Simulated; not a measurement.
## AlCl3 with hydrogen replacing Cl: Gradients around a point defect

Defect: hydrogen replacing Cl, neutral cell, 32 atoms; a supercell of AlCl3 (space group C2/m) built from a structure deposited in the COD, with the ions relaxed around the defect (PBE).

```xyz
32
Lattice="-1.9253 10.2340 5.8388 -1.9253 -10.2340 5.8388 7.8393 0.0000 -5.8388" Properties=species:S:1:pos:R:3 pbc="T T T"
Al    2.9945   -3.4312   -0.0411
Al    1.0502   -3.4470    5.8378
Al   -1.7808    1.8154    5.8778
Al   -1.9926   -8.5585    5.7934
Al    2.9545    3.3690   -0.0178
Al    0.8685    3.3471    5.8660
Al   -1.9058    8.4952    5.8286
Al   -1.8687   -1.6590    5.7925
H    -0.2071    2.1472    5.0817
Cl   -0.0563   -8.4210    4.4740
Cl    4.8831   -3.2609   -1.3840
Cl    2.9684   -3.3582    4.5241
Cl    4.0248    1.7808    1.2687
Cl    3.9242   -8.4675    1.3001
Cl    1.1127   -3.2889    1.3267
Cl   -0.8712   -3.2757    7.1380
Cl    4.0513   -1.7781    1.2515
Cl    4.0390    8.3634    1.3331
Cl   -0.9215    3.3952    7.3393
Cl    0.9852    3.2730    1.2666
Cl    0.0468   -1.8388    4.4909
Cl   -0.0090    8.3897    4.4810
Cl    2.7238    3.1377    4.4378
Cl    4.9330    3.3260   -1.3137
Cl    0.8161    0.0034    1.3168
Cl   -0.9860    0.0461    7.1542
Cl    3.7586    5.0703    1.3580
Cl    3.8302   -5.1450    1.2624
Cl    3.1296   -0.0672    4.4733
Cl    5.3154    0.1129   -1.4029
Cl    0.1949   -5.1425    4.4937
Cl    0.1342    5.0671    4.4891
```

Atom numbers follow the list; atoms alike are taken as one site, whose name carries the number of the first.

The defect sits at fractional position (0.6642, 0.4544, 0.2483).

All values are calculated (DFT, r2SCAN, plane waves and PAW, scalar-relativistic, 500 eV cutoff, Γ-centred 3×3×3 k-points, Fermi–Dirac smearing 0.01 eV), not measured.

Conventions: |V_zz| ≥ |V_yy| ≥ |V_xx|, η = (V_xx − V_yy)/V_zz, C_Q = eQV_zz/h.

Moments used: Q(2H) = 2.858 mb; Q(27Al) = 146.6 mb; Q(35Cl) = -81.12 mb.

Question: What gradients do the nuclei at and around the defect feel?

Answer: The run is not spin-polarised.

```tsv
site	atoms alike	distance (Å)	V_zz (10²¹ V/m²)	η	C_Q (MHz)
H	1	0.00	0.76	0.48	0.052
Al6	1	1.79	-0.40	0.65	-1.43
Al3	1	1.79	-0.34	0.94	-1.21
Cl19	1	2.68	-10.90	0.31	21.4
Cl24	1	3.00	-12.16	0.72	23.8
Cl32	1	3.00	-12.19	0.69	23.9
Cl14	1	3.04	-11.22	0.78	22.0
Cl26	1	3.05	-11.43	0.75	22.4
Cl30	1	3.15	-11.40	0.74	22.4
Cl23	1	3.16	-11.38	0.76	22.3
Cl21	1	4.04	-11.51	0.56	22.6
Cl29	1	4.05	-11.61	0.52	22.8
Al2	1	5.78	-0.037	0.17	-0.132
Cl22	1	6.27	-11.76	0.57	23.1
```

The nearest sites are listed, then the nearest (where missing) and the farthest of each element: 14 of 32 sites, with |V_zz| up to 12.05 on the others.

In the pure host the sites of Al and Cl aren't cubic and carry a gradient already, which isn't given here, so their values aren't the defect's effect alone.

The impurity has 2 Al at 1.79 Å, angle 117°. It stands 0.7 Å off the host's site.

The defect repeats with the cell of 32 atoms, so it feels its images. Cl22 lies about as near to a second image as to the first, so V_zz and η there (zeros too) aren't those beside a lone defect. With these PAW files V_zz is typically within 2 to 3 % of all-electron values, but misses above 10 % occur on Al. Where η is near 1 the sign of V_zz means little.

Timing: the run behind this (32 atoms in its input) needed 5.1 min of wall time on one thread of Intel Xeon 6975P-C (Granite Rapids). Command: `dft run input.yaml --threads 1 --pin off --max-ram 3072MiB --backend cpu --events-out ev --progress --plain --runs-dir out`. The machine was shared, and the program was a development build.
